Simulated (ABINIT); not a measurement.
TiO:

```
CELL_PARAMETERS angstrom
3.00939 0.00000 0.00000
0.00000 3.00939 0.00000
0.00000 0.00000 3.68042
ATOMIC_POSITIONS crystal
Ti 0.00000 0.00000 0.00000
O 0.00000 0.00000 0.50000
```

The cell was built by a generator and needn't be a form met in nature.

Base run:

```yaml
Program: ABINIT 10.8.3 (patched build)
Functional: AM05
Potentials_or_basis: JTH PAW PBE v2.0
Cutoff: 762 eV
k_mesh: 9 × 9 × 7
Occupations: fermi-dirac, width 0.05 eV
Spin: no spin polarisation
```

Its results: band gap on the k mesh none (metal or under the smearing width); pressure -3.0 GPa.

After a change of settings the same cell gave: band gap on the k mesh none (metal or under the smearing width); pressure -6.8 GPa. Which change was it?
A. functional from AM05 to LDA
B. functional from AM05 to PBE
C. functional from AM05 to PBEsol
D. functional from AM05 to WC

A.

LDA binds more tightly than AM05, so the same cell stands under less pressure.

Caveats: the PAW data sets were made with another functional, which shifts forces and pressure a little; semilocal functionals often make such compounds metallic where correlation or magnetic order opens a gap, which also shifts bond lengths; the atomic spheres overlap.

Run times: 11 timed runs behind this (inputs of 2 atoms) needed 52 s to 3.4 min of wall time each (median 62 s), on one thread of Intel Xeon Platinum 8488C (Sapphire Rapids). For example: WC single point, 52 s; LDA single point, 55 s; PBE single point, 59 s; AM05 single point, 62 s; PBEsol single point, 69 s. Each time covers all that its run computed. The hosts were shared with other jobs.
